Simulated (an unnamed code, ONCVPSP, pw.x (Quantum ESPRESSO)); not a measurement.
## Equation-of-state test of one ONCV potential (hydrogen)

* Element: hydrogen
* Generator: ONCVPSP 4.0.1.1 (patched build)
* Type: optimised norm-conserving Vanderbilt (ONCV)
* Functional: PBEsol
* Relativity: scalar-relativistic
* Frozen core: none
* Valence charge: 1
* Reference configuration: 1s1
* Partial waves: 1s: rc 0.80 bohr, ncon 4, nbas 8, qcut 9 1/bohr, 2 projectors, debl 3 Ha
* Local potential: polynomial inside 0.70 bohr (lpopt 5, dvloc0 4 Ha)
* Core correction: none

Crystal test: bcc H in pw.x 7.5, no spin, 18³ k-points, Fermi–Dirac smearing 0.01 Ry, cutoffs 85/340 Ry. The reference is all-electron LAPW (unnamed code) with the same functional, mesh and smearing; V0 and B0 come from Birch–Murnaghan fits to the pressures at five volumes. Errors are pseudo minus all-electron; Δ is the rms difference of the E(V) curves that follow from these fits, minima aligned, over ±6 % about the mean V0. Mesh and smearing are coarse, so the numbers serve the comparison and aren't converged zero-temperature values; the lattice is a test structure that the element need not adopt.

All-electron: a0 = 1.799 Å (V0 = 2.91 Å³/atom), B0 = 114.0 GPa.

Question: How far does the potential miss the all-electron equation of state?

Answer: mean pressure error (GPa): +5.88; a0 (Å): 1.830; a0 error (%): +1.73; B0 error (%): -2.8; Δ (meV/atom): 3.8. This is a poor potential for the solid.

```json
{"V (Å³/atom)": "2.828", "P all-electron (GPa)": "3.50", "P pseudo (GPa)": "10.21"}
{"V (Å³/atom)": "2.903", "P all-electron (GPa)": "0.38", "P pseudo (GPa)": "6.64"}
{"V (Å³/atom)": "2.977", "P all-electron (GPa)": "-2.42", "P pseudo (GPa)": "3.42"}
{"V (Å³/atom)": "3.051", "P all-electron (GPa)": "-4.93", "P pseudo (GPa)": "0.53"}
{"V (Å³/atom)": "3.126", "P all-electron (GPa)": "-7.19", "P pseudo (GPa)": "-2.08"}
```

Question: At the middle volume, how do free energy and pressure move when the wave cutoff is lowered (ecutrho kept at four times it)?

Answer:

```
cutoff (Ry)  shift of F (meV/atom)  shift of P (GPa)
         38                  +53.1             -4.59
         51                  +17.3             -2.27
         68                   +3.4             -0.69
```

The run at the middle volume (195 k-points, 3 iterations) took about 4.4 s on one core of a shared host (Neoverse-N1, 64 threads, 124 GiB, load 56).
